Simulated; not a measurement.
The calculation used DFT PBE, scalar-relativistic, plane waves, PAW. Settings: cutoff 420 eV, Γ-centred meshes spaced at most about 0.3 Å⁻¹, and about 0.25 Å⁻¹ or finer for metals (2π included), Gaussian smearing. Spin is collinear.

Temperature and zero-point effects are left out.

Compare these two cells of Cd₂CuO₃, each relaxed at this level.

A. (parallel moments up to 0.6 μB)

Space group Immm (No. 71). a = 3.202 Å, b = 4.758 Å, c = 9.693 Å, α = 90.00°, β = 90.00°, γ = 90.00°
```json
{"atom": "Cd", "site": "4i", "symmetry": "mm2", "x": "0.5000", "y": "0.5000", "z": "0.8326"}
{"atom": "Cu", "site": "2a", "symmetry": "mmm", "x": "0.0000", "y": "0.0000", "z": "0.0000"}
{"atom": "O", "site": "2d", "symmetry": "mmm", "x": "0.0000", "y": "0.5000", "z": "0.0000"}
{"atom": "O", "site": "4j", "symmetry": "mm2", "x": "0.0000", "y": "0.5000", "z": "0.6469"}
```

B. (parallel moments up to 0.6 μB)

Space group P-3m1 (No. 164). a = 3.262 Å, b = 3.262 Å, c = 7.952 Å, α = 90.00°, β = 90.00°, γ = 120.00°
```csv
atom,site,symmetry,x,y,z
Cd,2d,3m.,0.6667,0.3333,0.6788
Cu,1a,-3m.,0.0000,0.0000,0.0000
O,1b,-3m.,0.0000,0.0000,0.5000
O,2d,3m.,0.6667,0.3333,0.1400
```

Problem. Which is lower in energy, and by how much?

Solution. They are level within the accuracy (under 1 meV/atom apart). A has Cd and Cu ordered on rock salt sites, space group Immm (No. 71), 12.3 Å³/atom and no gap on its mesh; B has Cd and Cu ordered on rock salt sites, space group P-3m1 (No. 164), 12.2 Å³/atom and no gap. Counting O atoms around Cd and Cu (those within 1.25 times the shortest such distance or 1.15 times the sum of covalent radii; a plus sign parts nearer from farther groups), A has Cd 6, Cu 4+2 and B has Cd 6, Cu 6. In A, Cd has 6 O at 2.28–2.41 Å; Cu has 4 O at 2.14 Å and 2 O at 2.38 Å; O on a site of symmetry mmm is surrounded by 4 Cd at 2.28 Å and 2 Cu at 2.38 Å; 1 more site not described. In B, around Cd lie 6 O at 2.36–2.37 Å; Cu has 6 O at 2.19 Å; around O on a site of symmetry -3m lie 6 Cd at 2.36 Å; 1 more site not described. Both come from invented guesses. The lowest form computed isn't among them: it has space group Cm (No. 8), 13.0 Å³/atom and lies 51 meV/atom below the best shown.

The k mesh leaves some 4 meV/atom of noise in the energy of each metallic cell. In such compounds of Cu a zero gap at this level may well be an artefact, since no Hubbard U is applied. The magnetic state reached may not be the lowest. Cells relaxed within their symmetry can be saddle points. Some candidate types were left out of the draw beforehand, so a known form may be missing.
